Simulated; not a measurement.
## What DFT gives for SrBiClO₂

```
CELL_PARAMETERS angstrom
5.65965 0.00000 0.00000
2.82983 -6.29229 0.00000
0.00000 0.00000 -5.54033
ATOMIC_POSITIONS crystal
Bi 0.07960 0.84080 0.75000
Bi 0.92040 0.15920 0.25000
O 0.24700 0.00000 0.00000
O 0.75300 0.00000 0.50000
O 0.75300 0.00000 0.00000
O 0.24700 0.00000 0.50000
Cl 0.74560 0.50880 0.75000
Cl 0.25440 0.49120 0.25000
Sr 0.39430 0.21140 0.75000
Sr 0.60570 0.78860 0.25000
```

Single point with r2SCAN, no spin polarisation. Cutoff 500 eV, PAW datasets, 5×5×5 Γ-centred k mesh, fermi-dirac filling (width 0.1 eV).

**Question.** What is the character of the valence top and the conduction bottom?

**Answer.** Within 0.7 eV of the edges, the states project mainly on O p (73 %) below the gap and on Bi p (52 %) and O p (14 %) above it.

**Question.** What is the band gap?

**Answer.** The gap is 3.88 eV, indirect (the least direct gap found is 4.12 eV).

**Question.** What does the stress say?

**Answer.** The pressure is 2.1 GPa (compression positive), so with the atoms held at these fractions the cell would first expand; the forces are large, so a full relaxation may end otherwise. The principal stresses 1.1, 1.8, 3.5 GPa differ, so its shape would change too.

**Question.** Where is the largest force?

**Answer.** The largest is on O3 (and as large on other atoms): 1.18 eV/Å, components (-1.18, 0.00, 0.00). It makes 51° with the line to a nearest neighbour, Bi2 at 2.21 Å.

Origin: a known structure type with other elements, at an estimated volume, so it need not be a known compound. Caveats: no spin-orbit coupling, which can shift this gap by tenths of an eV.

Time and hardware: the run behind this (10 atoms in its input) took 1.7 min (wall time) on one thread (processor not recorded). The program was a development build.
